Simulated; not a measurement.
Method: DFT PBE, scalar-relativistic, plane waves, PAW. All cells share a 420 eV cutoff and Γ-centred k meshes spaced about 0.3 Å⁻¹ or finer (0.25 for metals, 2π included). These runs have no spin polarisation.

Temperature and zero-point effects are left out.

Two relaxed structures of Cu₃RhN₄:

A. Space group P-43m (No. 215), cubic, a = 4.501 Å. Cu has 4 N at 1.97 Å; around Rh lie 4 N at 1.89 Å; around N lie 1 Rh at 1.89 Å and 3 Cu at 1.97 Å.

B. Space group P-4m2 (No. 115), tetragonal, a = 4.902 Å, c = 7.546 Å. Around Cu on a site of symmetry 2mm lie 2 Cu at 2.45 Å; Cu on a site of symmetry -4m2 has 4 Cu at 2.45 Å; Rh has 4 N at 1.92 Å; N has 1 N at 1.13 Å and 1 Rh at 1.92 Å.

Task: Which form is favoured at zero pressure, and by what margin per atom?

Result: B is lower, by 12 meV/atom. A has Cu and Rh ordered on zinc blende sites, space group P-43m (No. 215), 11.4 Å³/atom and no gap on its mesh; B has space group P-4m2 (No. 115), 22.7 Å³/atom and no gap. Counting N atoms around Cu and Rh (those within 1.25 times the shortest such distance or 1.15 times the sum of covalent radii; a plus sign parts nearer from farther groups; the shortest distance is added where it is long for a bond; a slash parts the counts of unlike sites), A has Cu 4, Rh 4 and B has Cu 2+2 from 3.5 Å/8+8 from 4.2 Å, Rh 4. B holds N–N pairs as short as in free N₂ molecules (shortest 1.13 Å); in A the shortest N–N distance is 3.08 Å. Even the lower one lies +0.77 eV/atom against the reference forms of the elements (uncorrected), so neither is stable at this level. Both come from trial cells of a structure search, whose lowest cell (Immm, 13.4 Å³/atom) lies 13 meV/atom below the lower of the two.

For metals, differences of a few meV/atom aren't resolved. Weakly bound directions are ill-defined at this level, which has no dispersion term (P-4m2), and this can change margins and order among such cells. Trial moments fell under 0.15 μB along the way in P-43m; another start might hold them. Cells relaxed within their symmetry can be saddle points. Some structure types and database cells were kept out of the candidates from the start, so a known form may be missing.

Time and hardware: 4 of the runs behind this (PBE cell relaxation; inputs of 8 atoms) took 67 s to 8.4 min of wall time each, on one thread of Arm Neoverse V1. Launch command: `dft run input.yaml --threads 1 --pin off --max-ram 2560MiB --backend cpu --events-out ev --progress --plain --runs-dir out`. The hosts were shared, so the times are rough. The program was a development build.
